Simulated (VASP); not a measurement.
Hf3Ge:

```
Hf Ge
1.0
     0.00000    4.51873    4.51873
     4.51873    0.00000    4.51873
     4.51873    4.51873    0.00000
Hf Ge
6 2
Direct
  0.62500 0.62500 0.62500
  0.62500 0.62500 0.12500
  0.62500 0.12500 0.62500
  0.12500 0.62500 0.62500
  0.50000 0.50000 0.50000
  0.75000 0.75000 0.75000
  0.25000 0.25000 0.25000
  0.00000 0.00000 0.00000
```

The cell was built by a generator and needn't be a form met in nature.

```yaml
Program: VASP 6.6.1
Task: relaxation of cell and atoms
Functional: PBE
Potentials_or_basis: VASP PAW PBE potentials, release 64 (Hf_pv, Ge_d)
Cutoff: 520 eV
k_mesh: 4 × 4 × 4
Occupations: gaussian, width 0.15 eV
Spin: no spin polarisation
```

At the start: pressure 71.8 GPa; volume 23.07 Å³/atom.

Q: Where does the relaxation end?

A: Over 11 steps the energy falls by 2645.5 meV/atom and the volume is 46.90 Å³/atom (+103.3 %); space group Fd-3m (No. 227, to 0.05 Å).

The path:
```tsv
step	energy change (eV)	largest force (eV/Å)	pressure (GPa)	volume (Å³)
1	0.0000	0.0000	71.76	184.54
2	11.6856	0.0000	-13.47	620.84
3	1091.0661	0.0000	0.69	307.83
4	-5.2974	0.0000	12.08	313.89
5	-20.1603	0.0000	-5.23	450.07
6	-21.1302	0.0000	-0.32	394.04
7	-21.1502	0.0000	-0.39	388.78
8	-21.0045	0.0000	1.87	350.00
9	-21.1674	0.0000	-0.69	381.32
10	-21.1321	0.0000	1.17	365.44
11	-21.1639	0.0000	0.07	375.19
```

Final structure:
```xyz
8
Lattice="0.0000 5.7246 5.7246 5.7246 0.0000 5.7246 5.7246 5.7246 0.0000" Properties=species:S:1:pos:R:3 pbc="T T T"
Hf    7.1557    7.1557    7.1557
Hf    4.2934    4.2934    7.1557
Hf    4.2934    7.1557    4.2934
Hf    7.1557    4.2934    4.2934
Hf    5.7246    5.7246    5.7246
Hf    8.5868    8.5868    8.5868
Ge    2.8623    2.8623    2.8623
Ge    0.0000    0.0000    0.0000
```

Caveat: the volume moved by over 15 % at a fixed basis, so the end points are rough.

Time and hardware: the PBE cell relaxation behind this (8 atoms in its input) needed 14 min of wall time on one MPI rank of Intel Xeon 6975P-C (Granite Rapids). Launch command: `mpirun -np 1 vasp_std > vasp.out`. The host was shared with other jobs.
